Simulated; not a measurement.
# Notes on ZrIr₃

```
CELL_PARAMETERS angstrom
4.02726 0.00000 0.00000
0.00000 4.02726 0.00000
0.00000 0.00000 4.02726
ATOMIC_POSITIONS crystal
Zr 0.00000 0.00000 0.00000
Ir 0.00000 0.50000 0.50000
Ir 0.50000 0.00000 0.50000
Ir 0.50000 0.50000 0.00000
```

The numbers come from plane-wave PAW DFT: PBE, no spin polarisation, 420 eV, 8×8×8 Γ-centred k points, fermi-dirac occupations (width 0.1 eV). Nothing was relaxed.

(1) What do density and ELF say about some of the short contacts?

(2) How is the charge shared?

(3) What does the stress say?

(4) Is there a gap?

Origin: a known structure type with other elements, at an estimated volume, so it need not be a known compound.

Results:

(1) Zr–Ir at 2.85 Å: least valence density 0.30 e/Å³ and ELF 0.18 there. Ir–Ir at 2.85 Å: least valence density 0.37 e/Å³ and ELF 0.38 there. Both are smooth PAW fields, read partly inside the augmentation spheres.

(2) Bader charges in e: Zr +1.77, Ir -0.59. In the mean Zr gives up most and Ir takes most.

(3) The pressure is -9.1 GPa (compression positive), so with the atoms held at these fractions the cell would first shrink.

(4) It is a metal, with about 3.1 states/eV a cell as the mean within 0.25 eV of the Fermi level, mostly Ir d (73 %).

Run time: the run behind this (4 atoms in its input) took 36 s on one thread (processor not recorded). The program was a development build.
